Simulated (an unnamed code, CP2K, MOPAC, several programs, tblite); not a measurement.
Energy against volume for rocksalt TlCl, at fixed shape and fractional coordinates, computed by several methods (PBE and r2SCAN, where shown, with plane waves in the unnamed code); the cell shown is that of r2SCAN. The symmetry is Fm-3m (No. 225, cubic); conventional cell a = 6.433 Å, 33.27 Å³ an atom. Tl has 6 Cl at 3.22 Å; Cl has 6 Tl at 3.22 Å. These are computed values for a spin-unpolarised cell that may be hypothetical; none is a measurement. Energies count from each curve's lowest point; fits are third-order Birch-Murnaghan.

```xyz
2
Lattice="0.0000 3.2164 3.2164 3.2164 0.0000 3.2164 3.2164 3.2164 0.0000" Properties=species:S:1:pos:R:3 pbc="T T T"
Tl    0.0000    0.0000    0.0000
Cl    3.2164    3.2164    3.2164
```

PBE, on the shape of its own relaxed cell:
```
V (Å³/atom)  E (meV/atom)
     32.738          8.13
     33.782          1.93
     34.827          0.00
     35.872          1.63
     36.917          6.24
```
V₀ = 34.84 Å³ an atom and B₀ = 18 GPa.

PM7 (MOPAC), on the shape of the cell shown, as a cluster of 64 atoms at the zone centre:
```
V (Å³/atom)  E (meV/atom)
     29.280          0.00
     31.277         84.70
     33.273        167.94
     35.269        243.55
     37.266        292.21
```
The lowest point is an end point, so the minimum isn't bracketed.

PBE/DZVP (CP2K), on the shape of the cell shown:
```tsv
V (Å³/atom)	E (meV/atom)
29.280	81.77
31.277	31.55
33.273	6.71
35.269	0.00
37.266	6.27
```
V₀ = 35.19 Å³ an atom and B₀ = 18 GPa.

PBE/SZV (CP2K), on the shape of the cell shown:
```tsv
V (Å³/atom)	E (meV/atom)
29.280	105.05
31.277	38.80
33.273	7.10
35.269	0.00
37.266	10.50
```
V₀ = 34.97 Å³ an atom and B₀ = 26 GPa.

GFN2-xTB (tblite), on the shape of the cell shown, as a cluster of 64 atoms at the zone centre:
```tsv
V (Å³/atom)	E (meV/atom)
29.280	0.00
31.277	45.35
33.273	119.04
35.269	206.25
37.266	327.84
```
The lowest point is an end point, so the minimum isn't bracketed.

Wall-clock times, where recorded: PBE single point in the unnamed code (5 runs, 2 atoms), 0.67 to 0.76 s each on 2 threads. They ran on Arm Neoverse V1. Each time covers all that its run computed. The hosts were shared with other jobs. The unnamed code was a development build.
